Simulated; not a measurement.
**Which arrangement of a defect in zincblende SiC is lowest?**

Calculated with an electronic-structure code (density functional theory, PAW, plane waves); no spin–orbit coupling unless a column names it. Supercell Si30GeC32, charge 0, a = 8.714 Å, b = 8.714 Å, c = 8.714 Å, α = 90.00°, β = 90.00°, γ = 90.00°, the single k point (¼, ¼, ¼). All starts hold the same atoms, so total energies compare directly. Each was relaxed with PBEsol in a fixed cell; other functionals are single points on PBEsol atoms.

Starts (places in fractions of the cell):
- start 1: Ge started on a Si site and a Si vacancy, 7.55 Å apart at the start at (0.500, 0.500, 0.500; 0.000, 0.000, 0.000)
- start 2: Ge started on a Si site and a Si vacancy, 5.34 Å apart at the start at (0.500, 0.500, 0.500; 0.250, 0.250, 0.000)
- start 3: Ge started on a Si site and a Si vacancy, 3.08 Å apart at the start at (0.500, 0.500, 0.500; 0.250, 0.250, 0.500)
- start 4: Ge started on a Si site and a Si vacancy, 4.36 Å apart at the start at (0.500, 0.500, 0.500; 0.000, 0.500, 0.500)

Task: Which start is likely to end lowest, and by about how much?

Result: PBEsol: start 4, by 0.02 eV over the next; r²SCAN: start 4, by 0.02 eV over the next.

```tsv
start	PBEsol energy above the lowest (eV)	r²SCAN energy above the lowest (eV)	moment (μB, PBEsol)	nearest atoms at the end (Å)
start 1	0.02	0.02	2.0	C 1.95, C 1.95, C 1.95, C 1.96
start 2	0.02	0.03	2.0	C 1.95, C 1.95, C 1.95, C 1.96
start 3	0.07	0.08	2.0	C 1.90, C 1.95, C 1.95, C 1.97
start 4	0.00	0.00	2.0	C 1.95, C 1.95, C 1.95, C 1.96
```

The functionals agree on the lowest. The two lowest structures lie within 0.02 eV by r²SCAN, inside the errors of such a cell. Against the farthest pair that the cell allows (start 1), the nearest (start 3) lies 0.06 eV higher, and the lowest (start 4) binds by 0.02 eV; the far pair isn't yet free of its partner and images.

Nearest atoms count from the first placed atom, else from the first vacant site. Each end is a point of small forces, not tested as a minimum, and a lower structure may exist that no start reached.

Wall times with 63 atoms in the input: PBEsol relaxation (4 runs), 45 to 53 s each; r2SCAN single point (4 runs), 50 to 52 s each. They ran on 7 threads of Arm Neoverse V2. Launch command: `dft run in.yaml --threads 7 --pin off --max-ram 13300MiB --runs-dir r --events-out ev --progress --plain`. Each time covers all that its run computed. The hosts were shared, and the program was a development build.
